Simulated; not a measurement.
SnTe as a GeS-type puckered monolayer, relaxed with r2SCAN. In-plane lattice: a = 4.723 Å, b = 4.494 Å, γ = 90.0°; thickness between the outer nuclei 3.00 Å. Around Sn lie 5 Te at 2.90–3.50 Å; around Te lie 5 Sn at 2.90–3.50 Å.

The axes x, y and z are those of this cell:
```yaml
crystal:
  lattice:
    - [4.72280, 0.00000, 0.00000]
    - [0.00000, 4.49436, 0.00000]
    - [0.00000, 0.00000, 29.41682]
  atoms:
    - { symbol: Sn, position: [0.08355, 0.00000, 0.37012] }
    - { symbol: Te, position: [0.51645, 0.50000, 0.37387] }
    - { symbol: Sn, position: [0.58355, 0.50000, 0.27577] }
    - { symbol: Te, position: [0.01645, 0.00000, 0.27201] }
```
The sheet repeats along a and b alone.

Unstrained: The PBE gap is indirect, 0.866 eV (Γ–X (0.80 of the way from Γ) to Γ–Y (0.82 of the way from Γ)), below the direct gap of 0.904 eV at Γ–X (0.80 of the way from Γ). The lowest empty level at Γ–X (0.80 of the way from Γ) lies only 38 meV higher, so the place of the conduction bottom isn't settled. r2SCAN gives an indirect gap of 1.042 eV, from Γ–X (0.80 of the way from Γ) to Γ–Y (0.82 of the way from Γ); the least direct gap is 1.065 eV at Γ–X (0.80 of the way from Γ). The lowest empty level at Γ–X (0.80 of the way from Γ) lies only 24 meV higher, so the place of the conduction bottom isn't settled. Meshes: PBE 6×6×1, r2SCAN 6×6×1. Strains are changes of length per length, and xy shears are angles. After each strain the atoms were relaxed again with r2SCAN within the symmetry that the strain leaves, so tilts or polar shifts that break it weren't tested; points keep the names that they have in the unstrained zone. No spin polarisation and no zero-point or thermal motion; the cell was built from a prototype and may be hypothetical.

(1) Estimate what uniaxial -1.5 % along x, other directions held does to the gap.

(2) Apply xy shear, engineering strain (angle) +2.5 %. How far does the gap move, against the unstrained cell?

(3) Estimate what in-plane biaxial +3.0 % does to the gap.

(4) Estimate what uniaxial -0.5 % along y, other directions held does to the gap.

(5) Order the strained cells by their r2SCAN gap, smallest first.
A. uniaxial -0.5 % along y, other directions held
B. uniaxial -1.5 % along x, other directions held
C. xy shear, engineering strain (angle) +2.5 %
D. in-plane biaxial +3.0 %

Results:

(1) PBE: the gap goes from 0.866 to 0.822 eV (-0.044 eV); the edges go from Γ–X (0.80) → Γ–Y (0.82) to Γ–X (0.80) → Γ–Y (0.83). r2SCAN: the gap goes from 1.042 to 0.990 eV (-0.052 eV); the edges go from Γ–X (0.80) → Γ–Y (0.82) to Γ–X (0.80) → Γ–Y (0.83). The r2SCAN energy rises by 0.7 meV an atom.

(2) PBE: the gap goes from 0.866 to 0.864 eV (-0.002 eV); the edges go from Γ–X (0.80) → Γ–Y (0.82) to (0.398, -0.005, 0) → (0.003, 0.410, 0). r2SCAN: the gap goes from 1.042 to 1.035 eV (-0.007 eV); the edges go from Γ–X (0.80) → Γ–Y (0.82) to (0.398, -0.005, 0) → (0.003, 0.410, 0). The r2SCAN energy rises by 2.0 meV an atom.

(3) PBE: the gap goes from 0.866 to 1.088 eV (+0.222 eV); the edges go from Γ–X (0.80) → Γ–Y (0.82) to Γ–X (0.77) → Γ–X (0.79). r2SCAN: the gap goes from 1.042 to 1.263 eV (+0.221 eV); the edges go from Γ–X (0.80) → Γ–Y (0.82) to Γ–X (0.77) → Γ–X (0.79). The r2SCAN energy rises by 11.4 meV an atom.

(4) PBE: the gap goes from 0.866 to 0.809 eV (-0.057 eV). r2SCAN: the gap goes from 1.042 to 0.980 eV (-0.062 eV). The r2SCAN energy rises by 0.2 meV an atom.

(5) A (0.98 eV), B (0.99 eV), C (1.03 eV), D (1.26 eV).

No spin-orbit coupling is included; it can move band edges with weight on the heavy atoms by tenths of an eV.

Where an edge lies off the special points, it is a point of the mesh or the k point where a search put PBE's edge or least direct gap, reused for the other functionals, whose own edges may lie a little apart.

Coordinates of k points refer to the reciprocal vectors of the primitive cell of the runs.

For some runs the program warns that the potential is rough where the density is thin, which bears on empty states near the vacuum.

Wall-clock times with 4 atoms in the input: PBE single point (5 runs), 11 to 13 s each; r2SCAN single point (5 runs), 28 to 39 s each. They ran on 4 threads of Arm Neoverse V2. Launch command: `dft run input.yaml --threads 4 --pin off --max-ram 5529MiB --backend cpu --events-out ev --progress --plain --runs-dir out`. The times give a sense of scale, and aren't a controlled comparison. The hosts were shared, so the times are rough. The program was a development build.
